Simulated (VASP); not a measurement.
# Se: optical spectrum of independent particles, by functional and spin-orbit coupling

Se, P3_121 (no. 152), 3 atoms in the cell.

| Functional | Spin-orbit coupling | ε at zero frequency, electronic | Direct gap on the mesh (eV) |
|---|---|---|---|
| PBE | no | 12.12 | 1.34 |
| LDA | no | 13.06 | 1.25 |
| PBEsol | no | 12.65 | 1.30 |
| r2SCAN | no | 10.39 | 1.58 |
| TB-mBJ | no | 9.16 | 1.75 |
| AM05 | no | 12.29 | 1.32 |
| PBE | yes | 12.20 | 1.28 |
| TB-mBJ | yes | 9.20 | 1.71 |

Limits: The pull between electron and hole is left out; rows 1, 2, 3, 4, 6, 7: the onset follows the functional's gap, which semilocal functionals usually make too small; ε and the spectrum are means over the tensor's diagonal, which can differ by direction here.

## Input of the first row

INCAR:
```
SYSTEM = Se
PREC = Accurate
ENCUT = 250
ISMEAR = 0
SIGMA = 0.02
EDIFF = 1E-7
LASPH = .True.
KPAR = 4
LWAVE = .True.
LCHARG = .False.
LOPTICS = .True.
ALGO = Normal
NBANDS = 29
NEDOS = 2000
CSHIFT = 0.1
GGA = PE
```

KPOINTS:
```
k-points
0
Gamma
  10 10 8
```

POSCAR:
```
Se
1.0
    4.3662000000      0.0000000000      0.0000000000
   -2.1831000000      3.7812401180      0.0000000000
    0.0000000000      0.0000000000      4.9536000000
Se
3
Direct
    0.7746000000      0.7746000000      0.0000000000
    0.0000000000      0.2254000000      0.6666666667
    0.2254000000      0.0000000000      0.3333333333
```

Commands:
```
cat potpaw_PBE.64/Se/POTCAR > POTCAR
mpirun -np 4 vasp_std > vasp.out
```

Changes of row 7 against the first:
```
- NBANDS = 29
+ NBANDS = 58
+ LSORBIT = True
+ MAGMOM = 9*0
+ GGA_COMPAT = False
- mpirun -np 4 vasp_std > vasp.out
+ mpirun -np 4 vasp_ncl > vasp.out
```

VASP 6.6.1 took 17 s on 4 cores (AMD EPYC 9R14 (Zen 4)), a shared host.
